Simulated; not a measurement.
# CoO (F-43m): a series of runs

One crystal, CoO, is run at these levels: PBE; tasks: single point.

Everything below comes from runs of the program. Logs are shortened: lines on timing, memory, paths and dates and some standing lists are left out, and cuts for length are marked.

## 1. The structure

Symmetry: F-43m, No. 216, cubic system. Conventional cell: a = 4.687 Å, b = 4.687 Å, c = 4.687 Å, α = 90.00°, β = 90.00°, γ = 90.00°. Around Co (site symmetry -43m) lie 4 O at 2.03 Å. O (site symmetry -43m) is surrounded by 4 Co at 2.03 Å.

Measurements of this composition are mostly on another form, of space group No. 225.

## 2. Single point, PBE

input.yaml reads:

```yaml
crystal:
  lattice:
    - [0.0, 2.34364184, 2.34364184]
    - [2.34364184, 0.0, 2.34364184]
    - [2.34364184, 2.34364184, 0.0]
  atoms:
    - { symbol: Co, position: [0.0, 0.0, 0.0] }
    - { symbol: O, position: [0.25, 0.25, 0.25] }
hamiltonian:
  xc: pbe
  pseudopotentials: { kind: paw }
kpoints:
  mp_grid: { grid: [10, 10, 10] }
scf:
  occupations: { method: fermi_dirac, width: 0.05 }
output:
  forces: true
  stress: true
  eigenvalues: true
```

Potentials or basis: built-in PAW.

The run is started by

```bash
$ dft run input.yaml --threads 2 --pin off --max-ram 5632MiB --backend cpu --events-out ev --progress --plain --runs-dir out
```

Output:

```text
Warning: RAYON_NUM_THREADS=2 ignored (pool sized by the plan → 2); use --threads N
Engine: dft, x86_64-unknown-linux-gnu
Pseudopotentials: kind: paw
Pseudopotential: Co, paw, valence charge 17, recommended cutoff 420 eV (normal), Co.paw
Pseudopotential: O, paw, valence charge 6, recommended cutoff 420 eV (normal), O.paw
Functional definition: PBE
  parameter kappa = 0.804
  parameter beta = 0.06672455060314922
  exchange = pbe_x(kappa = kappa, mu = beta*pi^2/3)
  correlation = pbe_c(beta = beta)
Crystal: 2 atoms, lattice volume = 25.746 Å³
Basis set: ecut = 420 eV, 531 PW (Γ), exchange–correlation on 48×48×48 points (8 copies of the dense FFT grid, shifted against one another)
Bands: 16, of which v1, the nominal top of the filled ones, is band 12 counted from 1 (11 counted from 0)
Symmetry: 24 space group operations
Space group: F-43m (ITA 216), of the structure as read, at distance tolerance 3.0e-5 Å
k-points: 47 of 1000 (time reversal used)
Non-local potential: Co, projectors of the file, l = 0: 3, l = 1: 2, l = 2: 3, l = 3: 1
Non-local potential: O, projectors of the file, l = 0: 2, l = 1: 2, l = 2: 1
PAW form: soft (Blöchl's): semilocal exchange-correlation on the pseudo side does not see the compensation charge
PAW one-centre angular grid: Co, 590 points (default); XC on 64 Gauss nodes
PAW one-centre angular grid: O, 110 points (default); XC on 64 Gauss nodes
Initial density: superposition of atomic densities (neutral atoms: chi_scale 0, normalization atom), corrected by the library's trained network
Initial wavefunctions: pseudopotential atomic-orbital guess
Functional: x = pbe(κ = 0.804, μ = 0.2195149727645171), c = pbe(β = 0.06672455060314922)
SCF iter   1: F=—  HF=-5691.688307 eV  |F-HF|=—  |Δ(HF+E_count)|=         —  Δρ=3.89e-3  dr2=1.32e-3  ethr=1.77e-3  ⟨swp⟩=5.7  Hψ=3459  notcnv=0
preconditioner: auto → LDOS  [metal: Δε(μ)=0.033 eV  Ē_g=10.632 eV  σ=0.050 eV  W_gap=0.16  n_scr=8 (ndim 8)  ℏωp=28.3 eV  f_vac=0.052  D(μ)=3.82/eV (n_scr^D=58)  β→1.0]
SCF iter   2: F=—  HF=-5691.689078 eV  |F-HF|=—  |Δ(HF+E_count)|=   7.71e-4  Δρ=2.27e-3  dr2=5.96e-4  ethr=5.75e-6  ⟨swp⟩=2.0  Hψ=1863  notcnv=0
SCF iter   3: F=—  HF=-5691.688992 eV  |F-HF|=—  |Δ(HF+E_count)|=   8.51e-5  Δρ=1.17e-3  dr2=1.71e-4  ethr=2.59e-6  ⟨swp⟩=2.0  Hψ=1335  notcnv=0
SCF iter   4: F=—  HF=-5691.688942 eV  |F-HF|=—  |Δ(HF+E_count)|=   5.00e-5  Δρ=4.03e-4  dr2=2.01e-5  ethr=7.45e-7  ⟨swp⟩=2.4  Hψ=1054  notcnv=0
SCF iter   5: F=—  HF=-5691.688920 eV  |F-HF|=—  |Δ(HF+E_count)|=   2.22e-5  Δρ=5.03e-5  dr2=4.54e-7  ethr=8.73e-8  ⟨swp⟩=2.4  Hψ=1180  notcnv=0
SCF iter   6: F=—  HF=-5691.688920 eV  |F-HF|=—  |Δ(HF+E_count)|=   9.13e-8  Δρ=3.02e-5  dr2=1.89e-7  ethr=4.35e-10  ⟨swp⟩=5.5  Hψ=3370  notcnv=0
SCF iter   7: F=-5691.688920 eV  HF=-5691.688920 eV  |F-HF|=9.90e-10  |Δ(HF+E_count)|=   2.40e-8  Δρ=3.78e-6  dr2=1.62e-9  ethr=4.35e-10  ⟨swp⟩=4.1  Hψ=2348  notcnv=0
SCF 1 converged in 7 iterations: F = -5691.688920 eV  dr2 = 1.62e-9
SCF converged after 7 iterations
Free energy (F): -5691.688920 eV
Harris-Foulkes:  -5691.688920 eV  (|F-HF|=9.90e-10)
Internal energy: -5691.657210 eV  (E = F + TS)
E sigma→0 (E₀):  -5691.673065 eV
Entropy (-TS):   -0.031710 eV (-15.855 meV/atom)
Fermi energy:    9.229849 eV
--- Per-component energies (eV) ---
  E_band       = -402.205981
  E_kinetic    = 615.409300
  E_local      = -4042.609131  (includes V_loc(G=0)·N_el)
  E_nonlocal   = 511.796350
  E_hartree    = 1666.341991
  E_xc         = -227.225352
  E_vxc        = -291.845755  (∫ρ·V_xc dr)
  E_paw        = -1675.273076  (= ΣΔE_a)
  E_vpaw       = -527.642233  (= ΣTr[D̂ρ^β])
  E_aug_tail   = 0.002366  (compensation charges beyond the density's cutoff)
  E_ewald      = -2540.099658
  E_smearing   = -0.031710  (= −TS)
  E_closure    = 0.000000  (closes the sum)
  Σ components = -5691.688920   (vs F -5691.688920, Δ=0.00e0)
--- Forces (eV/Å), atoms counted from 1 ---
  atom   1  Co    -0.00000000    -0.00000000     0.00000000
  atom   2  O      0.00000000    -0.00000000    -0.00000000
  max |Σ_I F_I| component: 1.02e-16 eV/Å
--- Stress (GPa, compression-positive) ---
      -24.635124       0.000000       0.000000
       -0.000000     -24.635124      -0.000000
        0.000000      -0.000000     -24.635124
  P = ⅓ Tr σ = -24.6351 GPa (-246.351 kbar)
--- Band table (eV; the first three rows and the last of 47) ---
  k-point 0: bands = ["-85.5992", "-48.9075", "-48.9075", "-48.9075", "-10.2689", "4.0835", "4.0835", "4.0835", "8.1838", "8.1838", "9.2764", "10.2683", "10.2683", "10.2683", "22.6609", "22.6609"]
  k-point 1: bands = ["-85.5991", "-48.9087", "-48.9077", "-48.9077", "-10.2248", "3.9037", "4.1075", "4.1075", "8.1687", "8.1687", "9.5164", "10.2251", "10.2251", "10.2753", "21.7263", "22.7317"]
  k-point 2: bands = ["-85.5988", "-48.9120", "-48.9082", "-48.9082", "-10.1080", "3.5273", "4.1676", "4.1676", "8.1500", "8.1500", "9.4071", "10.0956", "10.0956", "10.9866", "19.9280", "22.7925"]
  k-point 46: bands = ["-85.5978", "-48.9180", "-48.9149", "-48.9125", "-9.6489", "3.3776", "3.9626", "4.4828", "7.6280", "8.0786", "8.5052", "8.7589", "9.3458", "15.8253", "18.1932", "19.0268"]
```

It took 0.4 s on 2 threads of AMD EPYC 9R45 (Zen 5), shared host; peak memory 0.37 GiB.

Results:

| Item | Value |
| --- | --- |
| Free energy | -5691.6889 eV |
| Pressure | -24.6 GPa |
| Band gap on the k mesh | none (metal or under the smearing width) |

Levels at points of the mesh, in eV from the Fermi level:
```tsv
k point	band 7	band 8	band 9	band 10	band 11	band 12	band 13	band 14	band 15	band 16
(0.00, 0.00, 0.00)	-5.15	-5.15	-1.05	-1.05	0.05	1.04	1.04	1.04	13.43	13.43
(0.00, 0.00, -0.50)	-4.93	-4.93	-0.95	-0.92	-0.92	0.35	0.35	5.29	6.56	13.03
(0.00, -0.50, -0.50)	-4.71	-4.71	-1.56	-0.76	-0.65	-0.35	-0.35	5.24	8.96	10.70
```

Caveat: the pressure holds a Pulay correction of +0.5 GPa for the finite cutoff; an odd number of electrons without spin polarisation forces a metal; a magnetic or distorted state may lie lower; the run has no spin polarisation; semilocal functionals often make such compounds metallic where correlation or magnetic order opens a gap, which also shifts bond lengths. With open d or f shells a metallic result of PBE can be an artefact of self-interaction; +U or a hybrid may open a gap.

## 3. Single point, PBE, collinear spin, ferromagnetic start

Edit input.yaml of step 2 so:

```diff
@@ -6,3 +6,3 @@
   atoms:
-    - { symbol: Co, position: [0.0, 0.0, 0.0] }
+    - { symbol: Co, position: [0.0, 0.0, 0.0], spin: 2.0 }
     - { symbol: O, position: [0.25, 0.25, 0.25] }
@@ -11,2 +11,4 @@
   pseudopotentials: { kind: paw }
+magnetization:
+  spin_polarized: true
 kpoints:
@@ -19 +21,5 @@
   eigenvalues: true
+  write_density: true
+  write_potential: true
+  elf: true
+  volumetric_format: npy
```

Potentials or basis: built-in PAW.

The run is started by

```bash
$ dft run input.yaml --threads 2 --pin off --max-ram 5632MiB --backend cpu --events-out ev --progress --plain --runs-dir out
```

Output:

```text
Warning: RAYON_NUM_THREADS=2 ignored (pool sized by the plan → 2); use --threads N
Engine: dft, x86_64-unknown-linux-gnu
Pseudopotentials: kind: paw
Pseudopotential: Co, paw, valence charge 17, recommended cutoff 420 eV (normal), Co.paw
Pseudopotential: O, paw, valence charge 6, recommended cutoff 420 eV (normal), O.paw
Functional definition: PBE
  parameter kappa = 0.804
  parameter beta = 0.06672455060314922
  exchange = pbe_x(kappa = kappa, mu = beta*pi^2/3)
  correlation = pbe_c(beta = beta)
Crystal: 2 atoms, lattice volume = 25.746 Å³
Basis set: ecut = 420 eV, 531 PW (Γ), exchange–correlation on 48×48×48 points (8 copies of the dense FFT grid, shifted against one another)
Bands: 17, of which v1, the nominal top of the filled ones, is band 12 counted from 1 (11 counted from 0)
Symmetry: 24 space group operations
Space group: F-43m (ITA 216), of the structure as read, at distance tolerance 3.0e-5 Å
Magnetic group: BNS 216.74 (UNI 1576), of the structure as read, at distance tolerance 3.0e-5 Å
k-points: 47 of 1000 (time reversal used)
Non-local potential: Co, projectors of the file, l = 0: 3, l = 1: 2, l = 2: 3, l = 3: 1
Non-local potential: O, projectors of the file, l = 0: 2, l = 1: 2, l = 2: 1
PAW form: soft (Blöchl's): semilocal exchange-correlation on the pseudo side does not see the compensation charge
[... 21 lines left out ...]
SCF 1 converged in 12 iterations: F = -5692.314558 eV  dr2 = 6.82e-10
SCF converged after 12 iterations
Magnetization: 2.9837 μB (12.9919 up, 10.0081 down)
Absolute magnetization: 2.9864 μB (∫|ρ↑−ρ↓|, with the PAW one-centre terms)
Spin contamination: 0.0092 ħ² per cell (⟨S²⟩ above its minimum at these occupations)
Per-site moments (μB) at R_I (Å): [(2.4160690756743755, 0.8372320154599933), (0.33659785039039314, 0.8372320154599933)]
Free energy (F): -5692.314558 eV
Harris-Foulkes:  -5692.314558 eV  (|F-HF|=6.88e-10)
Internal energy: -5692.301721 eV  (E = F + TS)
E sigma→0 (E₀):  -5692.308140 eV
Entropy (-TS):   -0.012836 eV (-6.418 meV/atom)
Fermi energy:    9.156421 eV
--- Per-component energies (eV) ---
  E_band       = -405.449288
  E_kinetic    = 614.795459
  E_local      = -4038.983830  (includes V_loc(G=0)·N_el)
  E_nonlocal   = 512.573543
  E_hartree    = 1662.992387
  E_xc         = -227.437876
  E_vxc        = -292.105312  (∫ρ·V_xc dr)
  E_paw        = -1676.144174  (= ΣΔE_a)
  E_vpaw       = -527.714520  (= ΣTr[D̂ρ^β])
  E_aug_tail   = 0.002429  (compensation charges beyond the density's cutoff)
  E_ewald      = -2540.099658
  E_smearing   = -0.012836  (= −TS)
  E_closure    = -0.000000  (closes the sum)
  Σ components = -5692.314558   (vs F -5692.314558, Δ=0.00e0)
--- Forces (eV/Å), atoms counted from 1 ---
  atom   1  Co     0.00000000    -0.00000000     0.00000000
  atom   2  O     -0.00000000    -0.00000000     0.00000000
  max |Σ_I F_I| component: 8.79e-17 eV/Å
--- Stress (GPa, compression-positive) ---
      -12.288768       0.000000      -0.000000
       -0.000000     -12.288768       0.000000
       -0.000000       0.000000     -12.288768
  P = ⅓ Tr σ = -12.2888 GPa (-122.888 kbar)
--- Band table (eV; the first three rows and the last of 94) ---
  k-point 0 ↑: bands = ["-87.4144", "-50.6854", "-50.6854", "-50.6854", "-9.9953", "3.6608", "3.6608", "3.6608", "6.9945", "6.9945", "9.0980", "9.1471", "9.1471", "9.1471", "22.3788", "22.3788", "22.3788"]
  k-point 1 ↑: bands = ["-87.4144", "-50.6865", "-50.6856", "-50.6856", "-9.9495", "3.5379", "3.6955", "3.6955", "6.9742", "6.9742", "8.6324", "9.0966", "9.0966", "9.7963", "21.4674", "22.4425", "22.4425"]
  k-point 2 ↑: bands = ["-87.4141", "-50.6894", "-50.6861", "-50.6861", "-9.8283", "3.2865", "3.7852", "3.7852", "6.9367", "6.9367", "8.0529", "8.9528", "8.9528", "10.8340", "19.7054", "22.4814", "22.4814"]
  k-point 46 ↓: bands = ["-84.3867", "-47.7366", "-47.7333", "-47.7309", "-8.7518", "4.0315", "4.6854", "5.2720", "8.7439", "8.9680", "9.1173", "10.1573", "10.4661", "16.4264", "18.8676", "19.4043", "20.4137"]
```

It took 1.3 s on 2 threads of AMD EPYC 9R45 (Zen 5), shared host; peak memory 0.39 GiB.

Results:

* Free energy: -5692.3146 eV
* Pressure: -12.3 GPa
* Band gap on the k mesh: none (metal or under the smearing width)
* Net moment: 2.98 μB per cell
* Absolute moment: 2.99 μB per cell
* Site moments: Co +2.42; O +0.34 μB

Caveat: the pressure holds a Pulay correction of +0.6 GPa for the finite cutoff; a cell with one magnetic atom can't hold antiferromagnetic order, which such compounds often take; semilocal functionals often make such compounds metallic where correlation or magnetic order opens a gap, which also shifts bond lengths. With open d or f shells a metallic result of PBE can be an artefact of self-interaction; +U or a hybrid may open a gap.

(Part 1 of 2 ends here.)
